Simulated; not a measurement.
Ta₄In₃: start and end of a relaxation

This trial cell of Ta₄In₃ was written down by chemical analogy (Fmmm, No. 69). Its size is a guess.

start.cif

```cif
data_structure
_symmetry_space_group_name_H-M 'P 1'
_symmetry_Int_Tables_number 1
_cell_length_a 17.6571
_cell_length_b 17.5786
_cell_length_c 2.8772
_cell_angle_alpha 86.877
_cell_angle_beta 83.759
_cell_angle_gamma 9.364
_cell_volume 136.53
loop_
_atom_site_label
_atom_site_type_symbol
_atom_site_fract_x
_atom_site_fract_y
_atom_site_fract_z
_atom_site_occupancy
Ta1 Ta 0.14900 0.14900 0.85100 1
Ta2 Ta 0.85100 0.85100 0.14900 1
Ta3 Ta 0.28360 0.28360 0.71640 1
Ta4 Ta 0.71640 0.71640 0.28360 1
In1 In 0.00000 0.00000 0.00000 1
In2 In 0.57600 0.57600 0.42400 1
In3 In 0.42400 0.42400 0.57600 1
```

Computed with DFT PBE, scalar-relativistic, plane waves, PAW. Cutoff 420 eV, Gaussian smearing, Γ-centred meshes. Cell and atoms relax first on a coarse mesh, the cell is then made exact in the group found at 0.06 to 0.08 Å, and last on a converged mesh; the steps can't lower the symmetry of their start. No spin polarisation.

end.cif

```cif
data_structure
_symmetry_space_group_name_H-M 'P 1'
_symmetry_Int_Tables_number 1
_cell_length_a 17.9501
_cell_length_b 17.8637
_cell_length_c 2.9793
_cell_angle_alpha 86.886
_cell_angle_beta 83.575
_cell_angle_gamma 9.540
_cell_volume 147.94
loop_
_atom_site_label
_atom_site_type_symbol
_atom_site_fract_x
_atom_site_fract_y
_atom_site_fract_z
_atom_site_occupancy
Ta1 Ta 0.15589 0.15589 0.84411 1
Ta2 Ta 0.84411 0.84411 0.15589 1
Ta3 Ta 0.28208 0.28208 0.71792 1
Ta4 Ta 0.71792 0.71792 0.28208 1
In1 In 0.00000 0.00000 0.00000 1
In2 In 0.58527 0.58527 0.41473 1
In3 In 0.41473 0.41473 0.58527 1
```

The symmetry stays Fmmm (No. 69). The volume per atom grows by 8.4 %, from 19.5 to 21.1 Å³. The shortest distance goes from 2.88 Å (In–In and Ta–Ta) to 2.79 Å (Ta–Ta).

- Volume per atom: 21.13 Å³
- Density: 11.99 g/cm³
- Energy over the elements: +0.14 eV/atom
- Gap on the 12×12×12 mesh of the 7-atom cell: 0 eV (a metal)

Energies over the elements count from the elements' standard structures at the same level, with no fitted energy shifts. It can't be a ground state, since the elements alone are lower.

The last run used Gaussian smearing of 0.10 eV. These runs have no spin–orbit coupling, which can matter for Ta. Symmetry constrained the relaxation, so the result can be a saddle point.

Cost: of two of the runs behind this (PBE cell relaxation; inputs of 7 atoms), the shorter needed 1.7 min of wall time and the longer 19 min, on one thread of Intel Xeon Platinum 8375C (Ice Lake). Launch command: `dft run input.yaml --threads 1 --pin off --max-ram 2560MiB --backend cpu --events-out ev --progress --plain --runs-dir out`. The hosts were shared with other jobs. The program was a development build.
